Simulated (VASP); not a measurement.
# AlN: G0W0 on PBE, by tags set and frequency points

AlN, F-43m (no. 216), 2 atoms in the cell. PBE, GW; PAW potentials Al_GW, N_GW (PBE set).

| Tags set | Frequency points | Quasiparticle gap on the mesh (eV) | Gap of the starting point on the mesh (eV) | Quasiparticle gap at the zone centre (eV) | Starting gap at the zone centre (eV) | Correction of the gap between the band edges on the mesh (eV) | Time (s) |
|---|---|---|---|---|---|---|---|
| NOMEGA = 48, OMEGAMAX left out | 48 | 4.60 | 3.29 | 5.78 | 4.18 | 1.31 | 20 |
| NOMEGA = 48, OMEGAMAX = 30 | 48 | 4.62 | 3.29 | 5.79 | 4.18 | 1.33 | 20 |
| NOMEGA = 96, OMEGAMAX left out | 96 | 4.59 | 3.29 | 5.76 | 4.18 | 1.30 | 21 |
| NOMEGA = 96, OMEGAMAX = 30 | 96 | 4.59 | 3.29 | 5.77 | 4.18 | 1.30 | 21 |
| NOMEGA = 96, OMEGAMAX = 20 | 96 | 4.59 | 3.29 | 5.77 | 4.18 | 1.30 | 21 |
| NOMEGA = 96, OMEGAMAX = 60 | 96 | 4.62 | 3.29 | 5.79 | 4.18 | 1.33 | 21 |
| NOMEGA = 200, OMEGAMAX left out | 200 | 4.59 | 3.29 | 5.78 | 4.18 | 1.30 | 22 |
| NOMEGA = 200, OMEGAMAX = 30 | 200 | 4.59 | 3.29 | 5.77 | 4.18 | 1.30 | 27 |

Limits: the gaps are those between levels on the mesh, so a band edge that lies off it isn't seen.

## Input of the first row

INCAR.step1:
```
SYSTEM = AlN
PREC     = Accurate       ! precision mode
ENCUT    = 500            ! plane-wave cutoff, eV
ISMEAR   = 0              ! smearing method
SIGMA    = 0.05           ! smearing width, eV
LASPH    = .True.         ! aspherical terms in the spheres
LREAL    = .False.        ! projectors in reciprocal space
GGA      = PE             ! functional
ALGO     = Normal         ! electronic algorithm
EDIFF    = 1E-8           ! SCF threshold, eV
NELM     = 150            ! most SCF steps
LWAVE    = .True.         ! write WAVECAR
LCHARG   = .False.        ! write CHGCAR
KPAR     = 4             
```

INCAR.step2, as INCAR.step1 but for:
```
- ALGO = Normal
- NELM = 150
+ ALGO = Exact
+ NELM = 1
+ ISTART = 1
+ NBANDS = 96
+ LOPTICS = .True.
```

INCAR.step3, as INCAR.step2 but for:
```
- ALGO = Exact
- NELM = 1
- EDIFF = 1E-8
- LWAVE = .True.
- LOPTICS = .True.
+ ALGO = EVGW0
+ NBANDSGW = 8
+ ENCUTGW = 160
+ NOMEGA = 48
+ PRECFOCK = Fast
+ LWAVE = .False.
+ NELMGW = 1
```

KPOINTS:
```
k-points
0
Gamma
  4 4 4
```

POSCAR:
```
AlN
1.0
    0.0000000000      2.1839935596      2.1839935596
    2.1839935596      0.0000000000      2.1839935596
    2.1839935596      2.1839935596      0.0000000000
Al N
1 1
Direct
    0.0000000000      0.0000000000      0.0000000000
    0.2500000000      0.2500000000      0.2500000000
```

Commands (each step's output is kept before the next begins):
```
cat potpaw_PBE.64/Al_GW/POTCAR potpaw_PBE.64/N_GW/POTCAR > POTCAR
cp INCAR.step1 INCAR
mpirun -np 4 vasp_std > vasp.out
cp INCAR.step2 INCAR
mpirun -np 4 vasp_std > vasp.out
cp INCAR.step3 INCAR
mpirun -np 4 vasp_std > vasp.out
```

Changes of the last row against the first:
```
(step 3)
- NOMEGA = 48
+ NOMEGA = 200
+ OMEGAMAX = 30
```

VASP 6.6.1 took 20 s on 4 cores (Intel Xeon Platinum 8488C (Sapphire Rapids)), a shared host.
